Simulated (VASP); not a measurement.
# Pb₄HTe₄: nudged elastic band

Pb₄HTe₄, defect, 9 atoms in the cell. PBE, nudged elastic band; PAW potentials Pb_d, Te, H (PBE set).

Path: an interstitial H atom hops to the next site of its kind; Moving images: 5.

## Input

INCAR.step1:
```
ALGO = Normal
EDIFF = 1E-6
EDIFFG = -0.02
ENCUT = 250
IBRION = 2
ISIF = 2
ISMEAR = 0
ISYM = 0
KPAR = 3
LASPH = T
LCHARG = F
LREAL = F
LWAVE = F
NELM = 100
NSW = 100
POTIM = 0.5
PREC = Normal
SIGMA = 0.05
```

INCAR.step3:
```
ALGO = Normal
EDIFF = 1E-6
EDIFFG = -0.1
ENCUT = 250
IBRION = 1
IMAGES = 5
ISMEAR = 0
ISYM = 0
LASPH = T
LCHARG = F
LREAL = F
LWAVE = F
NELM = 100
NFREE = 2
NSW = 200
POTIM = 0.3
PREC = Normal
SIGMA = 0.05
SPRING = -5
```

KPOINTS:
```
k-points
0
Gamma
  2 2 2
```

00/POSCAR:
```
Te4HPb4
1.0
    6.4620000000      0.0000000000      0.0000000000
    0.0000000000      6.4620000000      0.0000000000
    0.0000000000      0.0000000000      6.4620000000
Pb Te H
4 4 1
Direct
    0.0459159196      0.0459335813      0.0459270214
    0.4540808250      0.4540598641      0.0459280620
    0.4540825518      0.0459343815      0.4540754489
    0.0459201082      0.4540674193      0.4540689750
    0.5367867294      0.5367243351      0.5367526397
    0.9632240562      0.9632734666      0.5367402205
    0.9632048356      0.5367206039      0.9632562284
    0.5367847923      0.9632855302      0.9632511915
    0.2500001818      0.2500008181      0.2500002125
```

01/POSCAR:
```
Te4HPb4
1.0
    6.4620000000      0.0000000000      0.0000000000
    0.0000000000      6.4620000000      0.0000000000
    0.0000000000      0.0000000000      6.4620000000
Pb Te H
4 4 1
Direct
    0.0386901190      0.0409073797      0.0355232465
    0.4568620219      0.4671058217      0.0360621210
    0.4482675517      0.0519495989      0.4813783466
    0.0506080083      0.4508808942      0.4822177077
    0.5330897272      0.5357172038      0.5299214932
    0.9662800994      0.9637101520      0.5307904677
    0.9547384098      0.5403994511      0.9881090464
    0.5403433805      0.9644178568      0.9927396701
    0.2374128109      0.2412309772      0.1813991050
```

02/POSCAR:
```
Te4HPb4
1.0
    6.4620000000      0.0000000000      0.0000000000
    0.0000000000      6.4620000000      0.0000000000
    0.0000000000      0.0000000000      6.4620000000
Pb Te H
4 4 1
Direct
    0.0260111333      0.0289627932      0.0290859506
    0.4818588812      0.4668637780      0.0263248033
    0.4613909450      0.0511036228      0.5080064596
    0.0457092487      0.4442474921      0.5056996354
    0.5372535970      0.5310346796      0.5267498363
    0.9629251498      0.9588816463      0.5294549557
    0.9536260972      0.5469712718      1.0060712153
    0.5495665489      0.9573327541      1.0099056435
    0.2462005755      0.2533974675      0.1049961383
```

03/POSCAR:
```
Te4HPb4
1.0
    6.4620000000      0.0000000000      0.0000000000
    0.0000000000      6.4620000000      0.0000000000
    0.0000000000      0.0000000000      6.4620000000
Pb Te H
4 4 1
Direct
    0.0280827537      0.0190227374      0.0296538077
    0.4759038319      0.4702021022      0.0239517825
    0.4531566332      0.0483670032      0.5260451904
    0.0419561345      0.4538258445      0.5284323512
    0.5381496202      0.5405813963      0.5238981973
    0.9641307428      0.9686312492      0.5301614371
    0.9470137911      0.5527177209      1.0249452885
    0.5533750740      0.9491722977      1.0168833967
    0.2494885115      0.2479309299      0.0309508691
```

04/POSCAR:
```
Te4HPb4
1.0
    6.4620000000      0.0000000000      0.0000000000
    0.0000000000      6.4620000000      0.0000000000
    0.0000000000      0.0000000000      6.4620000000
Pb Te H
4 4 1
Direct
    0.0288621888      0.0203856770      0.0210330859
    0.4761383369      0.4751975460      0.0236095934
    0.4518750797      0.0501916690      0.5535505275
    0.0521906988      0.4530668965      0.5509298309
    0.5355185511      0.5416370282      0.5164561842
    0.9626408352      0.9634196469      0.5202788812
    0.9547361873      0.5438067938      1.0501397489
    0.5462205048      0.9562754538      1.0517879084
    0.2517770558      0.2459351150     -0.0590070414
```

05/POSCAR:
```
Te4HPb4
1.0
    6.4620000000      0.0000000000      0.0000000000
    0.0000000000      6.4620000000      0.0000000000
    0.0000000000      0.0000000000      6.4620000000
Pb Te H
4 4 1
Direct
    0.0452690429      0.0365962486      0.0182556743
    0.4635400266      0.4619982272      0.0254081456
    0.4508680181      0.0493527878      0.5726795743
    0.0514722731      0.4459097235      0.5790825998
    0.5435106161      0.5293934869      0.5120897814
    0.9664314078      0.9753601230      0.5188829876
    0.9526418472      0.5443371231      1.0634665851
    0.5391978375      0.9567789059      1.0698325833
    0.2481178170      0.2512906694     -0.1275137152
```

06/POSCAR:
```
Te4HPb4
1.0
    6.4620000000      0.0000000000      0.0000000000
    0.0000000000      6.4620000000      0.0000000000
    0.0000000000      0.0000000000      6.4620000000
Pb Te H
4 4 1
Direct
    0.0460095814      0.0459825025      0.0095581164
    0.4539905077      0.4540191754      0.0095571793
    0.4540004561      0.0459943849      0.6015561070
    0.0460024352      0.4540030573      0.6015499215
    0.5366563539      0.5367196819      0.5188711584
    0.9633446610      0.9632850052      0.5188618751
    0.9633595952      0.5367288832      1.0922487455
    0.5366369462      0.9632669613      1.0922410294
    0.2499994633      0.2500003484     -0.1944441326
```

POSCAR.step1:
```
Te4HPb4
1.0
    6.4620000000      0.0000000000      0.0000000000
    0.0000000000      6.4620000000      0.0000000000
    0.0000000000      0.0000000000      6.4620000000
Pb Te H
4 4 1
Direct
    0.0000000000      0.0000000000      0.0000000000
    0.5000000000      0.5000000000      0.0000000000
    0.5000000000      0.0000000000      0.5000000000
    0.0000000000      0.5000000000      0.5000000000
    0.5000000000      0.5000000000      0.5000000000
    0.0000000000      0.0000000000      0.5000000000
    0.0000000000      0.5000000000      0.0000000000
    0.5000000000      0.0000000000      0.0000000000
    0.2500000000      0.2500000000      0.2500000000
```

POSCAR.step2:
```
Te4HPb4
1.0
    6.4620000000      0.0000000000      0.0000000000
    0.0000000000      6.4620000000      0.0000000000
    0.0000000000      0.0000000000      6.4620000000
Pb Te H
4 4 1
Direct
    0.0000000000      0.0000000000      0.0000000000
    0.5000000000      0.5000000000      0.0000000000
    0.5000000000      0.0000000000      0.5000000000
    0.0000000000      0.5000000000      0.5000000000
    0.5000000000      0.5000000000      0.5000000000
    0.0000000000      0.0000000000      0.5000000000
    0.0000000000      0.5000000000      0.0000000000
    0.5000000000      0.0000000000      0.0000000000
    0.2500000000      0.2500000000     -0.2500000000
```

Commands (each step's output is kept before the next begins):
```
cat potpaw_PBE.64/Pb_d/POTCAR potpaw_PBE.64/Te/POTCAR potpaw_PBE.64/H/POTCAR > POTCAR
cp INCAR.step1 INCAR
cp POSCAR.step1 POSCAR
mpirun -np 3 vasp_std > vasp.out
cp POSCAR.step2 POSCAR
mpirun -np 3 vasp_std > vasp.out
# 00 and 06 hold the relaxed ends, the second shifted as a whole so that the mean position stays; the images between are interpolated (pair-distance (IDPP), then moved at random by about 0.03 A so that the hop can leave its symmetric line)
cp INCAR.step3 INCAR
mpirun -np 5 vasp_std > vasp.out
```

## Result

- Barrier (eV): 0.629
- Barrier of the reverse step (eV): 0.629
- Energy of the second end over the first (eV): 0.000
- Top of the path (share of its length): 0.56
- Length of the path (Å): 4.23
- Steps of the band: 26
- Ionic steps, all stages: 80
- Electronic steps, all stages: 1213

Energy along the relaxed band:

| Image | Distance along the path (Å) | Energy above the first end (eV) | Slope along the path (eV/Å) | Largest force across the path (eV/Å) |
|---|---|---|---|---|
| 0 | 0.000 | 0.000 | relaxed end |  |
| 1 | 0.699 | 0.098 | 0.451 | 0.103 |
| 2 | 1.409 | 0.392 | 0.512 | 0.093 |
| 3 | 2.120 | 0.620 | 0.039 | 0.043 |
| 4 | 2.828 | 0.516 | -0.608 | 0.041 |
| 5 | 3.534 | 0.111 | -0.550 | 0.039 |
| 6 | 4.231 | 0.000 | relaxed end |  |

No image sits on the top: the highest one reads 0.620 eV, and the cubic through energies and slopes puts the barrier at 0.629 eV.

The two ends have the same energy within 0.01 eV.

Limits: the cell holds 9 atoms, so the vacancy or interstitial meets its own images and the barrier isn't that of a lone defect; runs with more images used more cores.

VASP 6.6.1 took 516 s on 5 cores (Intel Xeon 6975P-C (Granite Rapids)), a shared host.
